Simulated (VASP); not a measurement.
# Fe: elastic tensor

Fe, Im-3m (no. 229), 1 atom in the cell. PBE, elastic tensor by finite differences; PAW potentials Fe (PBE set).

Geometry: relaxed with this functional.

## Input

INCAR:
```
  PREC = Accurate
  ENCUT = 590
  EDIFF = 1E-8
  ISMEAR = 1
  SIGMA = 0.2
  LREAL = F
  LASPH = T
  ALGO = Normal
  NELM = 120
  LWAVE = F
  LCHARG = F
  GGA = PE
  ISPIN = 2
  MAGMOM = 3
  LORBIT = 11
  LMAXMIX = 4
  IBRION = 6
  NFREE = 2
  POTIM = 0.015
  NSW = 1
  ISIF = 3
  KPAR = 2
```

KPOINTS:
```
Automatic mesh
0
Gamma
  24 24 24
  0 0 0
```

POSCAR:
```
Fe
1.0
   -1.4157722513      1.4157722513      1.4157722513
    1.4157722513     -1.4157722513      1.4157722513
    1.4157722513      1.4157722513     -1.4157722513
Fe
1
Direct
    0.0000000000      0.0000000000      0.0000000000
```

Commands:
```
cat potpaw_PBE.64/Fe/POTCAR > POTCAR
mpirun -np 2 vasp_std > vasp.out
```

## Result

- Bulk modulus (GPa): 186.1
- Shear modulus (GPa): 81.8
- Young's modulus (GPa): 214.0
- Poisson's ratio: 0.308

Elastic tensor (GPa):

|  | xx | yy | zz | yz | xz | xy |
|---|---|---|---|---|---|---|
| xx | 271.2 | 143.6 | 143.6 | 0.0 | 0.0 | -0.0 |
| yy | 143.6 | 271.2 | 143.6 | 0.0 | -0.0 | 0.0 |
| zz | 143.6 | 143.6 | 271.2 | 0.0 | -0.0 | 0.0 |
| yz | 0.0 | 0.0 | 0.0 | 96.5 | -0.0 | 0.0 |
| xz | 0.0 | -0.0 | -0.0 | -0.0 | 96.5 | 0.0 |
| xy | -0.0 | 0.0 | 0.0 | 0.0 | 0.0 | 96.5 |

Limits: the cell was relaxed beforehand at a higher cutoff and on a dense mesh; whether these settings would do for relaxing it wasn't tried.

VASP 6.6.1 took 1120 s on 2 cores (Intel Xeon 6975P-C (Granite Rapids)), a shared host.
